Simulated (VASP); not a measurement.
**Ni5C2: single point with PBE**

Ni5C2, a slab with vacuum:

```
Ni C
1.0
     2.49200    0.00000    0.00000
    -1.24600    2.15814    0.00000
     0.00000    0.00000   23.25600
Ni C
5 2
Cartesian
  0.0000 0.0000 6.5000
  0.0000 1.4388 8.5340
  1.2460 0.7194 10.5680
  0.0000 0.0000 12.6020
  0.0000 1.4388 14.6360
  0.0000 1.4388 16.7560
  1.2460 0.7194 16.7560
```

The cell was built by a generator and needn't be a form met in nature.

| Quantity | Value |
| --- | --- |
| Program | VASP 6.6.1 |
| Task | single point |
| Functional | PBE |
| Potentials or basis | VASP PAW PBE potentials, release 64 (Ni, C) |
| Cutoff | 520 eV |
| k mesh | 12 × 12 × 1 |
| Occupations | fermi-dirac, width 0.05 eV |
| Spin | collinear spin, ferromagnetic start |
| Starting moments | [1.0, 1.0, 1.0, 1.0, 1.0, 0.0, 0.0] μB |

```json
{
  "Largest force": "0.175 eV/Å",
  "Band gap on the k mesh": "none (metal or under the smearing width)",
  "Net moment": "3.24 μB per cell",
  "Site moments": "Ni +0.70, +0.71, +0.67, +0.65, +0.55; C -0.02, +0.03 μB",
  "Valence electrons inside the program's atomic spheres": "Ni 9.17, 9.29, 9.30, 9.32; C 2.64, 2.60"
}
```

Forces on the atoms (eV/Å):
```
Ni   0.000  0.000  0.175
Ni   0.000  0.000 -0.124
Ni   0.000  0.000  0.011
Ni   0.000  0.000  0.002
Ni   0.000  0.000 -0.135
C    0.000  0.000  0.080
C    0.000  0.000 -0.009
```

Levels at points of the mesh, in eV from the Fermi level:
Spin up:
```
           k point  band 28  band 29  band 30  band 31  band 32  band 33  band 34  band 35
(0.00, 0.00, 0.00)    -1.07    -1.07    -0.80    -0.80    -0.66    -0.66    -0.13     2.29
(0.50, 0.00, 0.00)    -0.47    -0.43    -0.11     0.94     1.84     2.37     2.56     3.24
```
Spin down:
```tsv
k point	band 22	band 23	band 24	band 25	band 26	band 27	band 28	band 29	band 30	band 31
(0.00, 0.00, 0.00)	-1.32	-1.32	-0.71	-0.71	-0.65	-0.65	-0.44	-0.44	-0.11	-0.11
(0.50, 0.00, 0.00)	-0.30	0.00	0.06	0.17	0.20	0.25	0.33	0.36	0.44	1.24
```

It took 20 min on 1 thread of AMD EPYC 7R43 64-Core Processor (Zen 3) (shared host), peak memory 0.35 GiB.
